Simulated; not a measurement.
Level of theory: DFT PBE, scalar-relativistic, plane waves, PAW. Settings: cutoff 420 eV, Γ-centred meshes spaced at most about 0.3 Å⁻¹, and about 0.25 Å⁻¹ or finer for metals (2π included), Gaussian smearing. No spin polarisation.

All energies are static (0 K, no zero-point motion).

Compare these two cells of GeSb3O2, each relaxed at this level.

A. Space group P-4m2 (No. 115), tetragonal, a = 4.174 Å, c = 7.953 Å. Around Ge lie 4 O at 2.77 Å and 4 Sb at 2.95 Å; Sb on a site of symmetry -4m2 has 4 O at 2.77 Å and 4 Ge at 2.95 Å; Sb on a site of symmetry 2mm is surrounded by 1 O at 1.96 Å and 4 Sb at 2.98 Å; O has 1 Sb at 1.96 Å, 2 Ge at 2.77 Å and 2 Sb at 2.77 Å.

B. Space group P4/mmm (No. 123), tetragonal, a = 3.195 Å, c = 13.458 Å. Ge is surrounded by 4 O at 2.26 Å; Sb on a site of symmetry 4mm has 5 Sb at 3.06–3.20 Å; Sb on a site of symmetry 4/mmm is surrounded by 4 O at 2.26 Å and 6 Sb at 3.06–3.20 Å; O on its first site is surrounded by 4 Ge at 2.26 Å; O on its second site is surrounded by 4 Sb at 2.26 Å.

Question: Which form is favoured at zero pressure, and by what margin per atom?

Answer: B is lower, by 115 meV/atom. A has space group P-4m2 (No. 115), 23.1 Å³/atom and no gap on its mesh; B has space group P4/mmm (No. 123), 22.9 Å³/atom and no gap. Counting O atoms around Ge and Sb (those within 1.25 times the shortest such distance or 1.15 times the sum of covalent radii; the shortest distance is added where it is long for a bond; a slash parts the counts of unlike sites), A has Ge 4 from 2.8 Å, Sb 1/4 from 2.8 Å and B has Ge 4 from 2.3 Å, Sb 4/5 from 3.7 Å. A holds Sb–Sb nets (shortest 2.98 Å); in B the shortest Sb–Sb distance is 3.06 Å, near bonding range too. Both come from invented guesses. The lowest form computed isn't among them: it has space group P4mm (No. 99), 20.5 Å³/atom and lies 20 meV/atom below the best shown.

No dispersion correction is applied, so the spacing and binding between layers, chains or molecules are poorly described (P4/mmm), and this can change margins and order among such cells. Spin–orbit coupling, which can matter for Sb, is left out. In P-4m2, P4/mmm an odd number of electrons in the primitive cell allows no gap without spin; a larger cell or a magnetic state could open one. Cells relaxed within their symmetry can be saddle points. Some types were kept out of the candidates beforehand, so the set may lack a known form.
